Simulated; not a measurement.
input.yaml

```yaml
crystal:
  lattice:
    - [3.8570464222, 0.0, 0.0]
    - [-1.9285232111, 3.3403001852, 0.0]
    - [0.0, 0.0, 2.4209953988]
  atoms:
    - { symbol: Mn, position: [0.0, 1.0, 0.0] }
    - { symbol: Mn, position: [0.3333333333, 0.6666666667, 0.5] }
    - { symbol: Mn, position: [0.6666666667, 0.3333333333, 0.5] }
hamiltonian:
  xc: pbesol
  pseudopotentials:
    kind: paw
    paw:
      Mn: "pseudopotentials/Mn.paw"
basis:
  ecutwfc: 420
  fft_grid_basis: typed
kpoints:
  mp_grid: { grid: [12, 12, 17], shift: [0, 0, 0] }
magnetization:
  spin_polarized: false
scf:
  occupations: { method: fermi_dirac, width: 0.1 }
```

Terminal output

```
Warning: the record states the generating functional pbe (its physics header spells it `PBE`), which answers neither for hamiltonian.xc's functional nor for the pbesol family's — results may be inconsistent (PPs are generated against a specific XC)
Engine: dft, aarch64-unknown-linux-gnu
Pseudopotentials: kind: paw
Pseudopotential: Mn, paw, valence charge 15, recommended cutoff 420 eV (normal) 
Functional definition: PBEsol
  exchange = pbesol_x
  correlation = pbesol_c
Crystal: 3 atoms, lattice volume = 31.191 Å³
Basis set: ecut = 420 eV, 621 PW (Γ)
Bands: 27, of which v1, the nominal top of the filled ones, is band 23 counted from 1 (22 counted from 0)
Symmetry: 24 space group operations
Space group: P6/mmm (ITA 191), of the structure as read, at distance tolerance 3.1e-5 Å
k-points: 171 of 2448
Non-local potential: Mn, projectors of the file, l = 0: 3, l = 1: 2, l = 2: 3, l = 3: 1
PAW form: soft (Blöchl's): semilocal exchange-correlation on the pseudo side does not see the compensation charge
PAW frozen core: Mn, regenerated for the run's functional, and the local potential with it (the file was generated under x = pbe(κ = 0.804, μ = 0.2195149727645171), c = pbe(β = 0.06672455060314922))
PAW one-centre angular grid: Mn, 590 points (default); XC on 64 Gauss nodes
Initial density: superposition of atomic densities (neutral atoms: chi_scale 0, normalization atom), corrected by the library's trained network
Initial wavefunctions: pseudopotential atomic-orbital guess
Functional: x = pbesol(κ = 0.804, μ = 0.12345679012345678), c = pbesol(β = 0.046)
SCF iter   1: F=—  HF=-11606.230531 eV  |F-HF|=—  |Δ(HF+E_count)|=         —  Δρ=1.67e-2  dr2=4.96e-2  ethr=1.77e-3  ⟨swp⟩=3.4  Hψ=14646  notcnv=0
SCF iter   2: F=—  HF=-11606.221152 eV  |F-HF|=—  |Δ(HF+E_count)|=   9.38e-3  Δρ=5.53e-3  dr2=6.17e-3  ethr=1.10e-4  ⟨swp⟩=2.2  Hψ=9261  notcnv=0
SCF iter   3: F=—  HF=-11606.220836 eV  |F-HF|=—  |Δ(HF+E_count)|=   3.15e-4  Δρ=1.65e-3  dr2=4.05e-4  ethr=1.37e-5  ⟨swp⟩=1.5  Hψ=5125  notcnv=0
SCF iter   4: F=—  HF=-11606.220860 eV  |F-HF|=—  |Δ(HF+E_count)|=   2.40e-5  Δρ=3.08e-4  dr2=1.77e-5  ethr=9.00e-7  ⟨swp⟩=2.0  Hψ=7328  notcnv=0
SCF iter   5: F=—  HF=-11606.220866 eV  |F-HF|=—  |Δ(HF+E_count)|=   6.05e-6  Δρ=9.17e-5  dr2=1.49e-6  ethr=3.93e-8  ⟨swp⟩=2.0  Hψ=6551  notcnv=0
SCF iter   6: F=—  HF=-11606.220866 eV  |F-HF|=—  |Δ(HF+E_count)|=   4.30e-8  Δρ=2.87e-5  dr2=1.48e-7  ethr=3.31e-9  ⟨swp⟩=2.0  Hψ=6835  notcnv=0
SCF iter   7: F=-11606.220866 eV  HF=-11606.220866 eV  |F-HF|=4.13e-9  |Δ(HF+E_count)|=   3.80e-8  Δρ=5.65e-6  dr2=6.63e-9  ethr=2.22e-10  ⟨swp⟩=3.0  Hψ=11083  notcnv=0
SCF 1 converged in 7 iterations: F = -11606.220866 eV  dr2 = 6.63e-9
SCF converged after 7 iterations
Free energy (F): -11606.220866 eV
Harris-Foulkes:  -11606.220866 eV  (|F-HF|=4.13e-9)
Internal energy: -11606.114352 eV  (E = F + TS)
E sigma→0 (E₀):  -11606.167609 eV
Entropy (-TS):   -0.106515 eV (-35.505 meV/atom)
Fermi energy:    20.907616 eV
--- Per-component energies (eV) ---
  E_band       = -440.590806
  E_kinetic    = 930.992166
  E_local      = -4609.242242  (includes V_loc(G=0)·N_el)
  E_nonlocal   = 713.562637
  E_hartree    = 1923.265384
  E_xc         = -347.039805
  E_vxc        = -446.526793  (∫ρ·V_xc dr)
  E_paw        = -3800.009549  (= ΣΔE_a)
  E_vpaw       = -875.914099  (= ΣTr[D̂ρ^β])
  E_aug_tail   = -0.000026  (compensation charges beyond the density's cutoff)
  E_ewald      = -6418.151866
  E_core_change = 0.508951  (= ΣΔE_core)
  E_smearing   = -0.106515  (= −TS)
  E_closure    = -0.000000  (closes the sum)
  Σ components = -11606.220866   (vs F -11606.220866, Δ=0.00e0)
```

Run time: the run behind this (3 atoms in its input) took 2.7 s on 2 threads (processor not recorded). The program was a development build.
